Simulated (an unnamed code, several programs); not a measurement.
CdO, 4H polytype, relaxed with r2SCAN in the unnamed code (plane waves, PAW): space group P6_3mc (No. 186), hexagonal; conventional cell a = 3.609 Å, c = 11.573 Å, 16.32 Å³ an atom. Cd has 4 O at 2.20–2.21 Å; Cd has 4 O at 2.19–2.20 Å; O has 4 Cd at 2.19–2.21 Å; O has 4 Cd at 2.20 Å. The cell was then scaled with its shape and fractional coordinates held, which makes it stiffer than a relaxed compression. Values at 0 K without nuclear motion; spin polarisation is off, and the phase may be a hypothetical one.

```tsv
V (Å³/atom)	E (meV/atom)
15.341	22.25
16.321	0.00
16.810	4.67
17.300	17.72
```

Task: Pass a cubic E = c₀ + c₁u + c₂u² + c₃u³, with u = V − 16.443 Å³, through these points.

Result: c₀ = 0.30, c₁ = +4.895, c₂ = 19.985, c₃ = -2.3010 (meV and Å³).

Task: Where is the minimum, and what bulk modulus follows?

Result: dE/du = 0 at u = -0.120, so V₀ = 16.32 Å³. B = V₀ d²E/dV² = 16.32 × (2c₂ + 6c₃u) = 16.32 × 41.626 = 679 meV/Å³, and 1 meV/Å³ is 0.16022 GPa: 109 GPa. A third-order Birch-Murnaghan fit to all five points gives 16.32 Å³ and 108 GPa.

Task: Predict the energy and the pressure at the withheld volume, 15.831 Å³.

Result: With u = -0.612: E ≈ 5.32 meV and P = −dE/dV ≈ +3.55 GPa. The run gives 5.27 meV and, from its stress, +3.53 GPa.

The PAW potentials are those of the set soft_1; totals can't be set beside those of other sets.

Run times: 5 of the runs behind this (r2SCAN single point; inputs of 8 atoms) took 20 to 22 s of wall time each (median 22 s), on 2 threads of Arm Neoverse N1. Launch command: `dft run input.yaml --threads 2 --pin off --max-ram 3686MiB --backend cpu --events-out ev --progress --plain --runs-dir out`. The hosts were shared with other jobs. The unnamed code was a development build.
